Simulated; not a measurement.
```yaml
crystal:
  lattice:
    - [0.0, 2.401842505, 2.401842505]
    - [2.401842505, 0.0, 2.401842505]
    - [2.401842505, 2.401842505, 0.0]
  atoms:
    - { symbol: Lu, position: [0.5, 0.5, 0.5] }
    - { symbol: "N", position: [0.0, 0.0, 0.0] }
basis:
  ecutwfc: 420
  ecutrho_ratio: 4
kpoints:
  mp_grid: { grid: [12, 12, 12] }
hamiltonian:
  xc: pbesol
scf:
  occupations: { method: gaussian, width: 0.05 }
output:
  forces: true
  stress: true
  eigenvalues: true
```

Question: What does this input ask for?

Answer: It asks for a single-point calculation of LuN with PBEsol (scalar-relativistic), a cutoff of 420 eV (density cutoff 4 times that), a Γ-centred 12×12×12 mesh and Gaussian smearing of 0.05 eV, without spin polarisation. Forces, stress and eigenvalues are wanted.

Question: How large is the problem?

Answer: 30 valence electrons, 537 plane waves at Γ, 48 symmetry operations and 72 irreducible k-points; it took 7 SCF iterations in all.

Launched as:
```sh
dft run input.yaml --threads 4 --pin off --max-ram 8192MiB --backend cpu --events-out ev --progress --plain --runs-dir out
```

Question: About how long does the run take on 4 threads of Intel(R) Xeon(R) 6975P-C (Granite Rapids) (shared host), and how much memory does it need?

Answer: About 1.4 s, with a peak of 0.4 GiB.

The start was a prototype's sites filled with these elements; the Crystallography Open Database holds the compound in this structure.
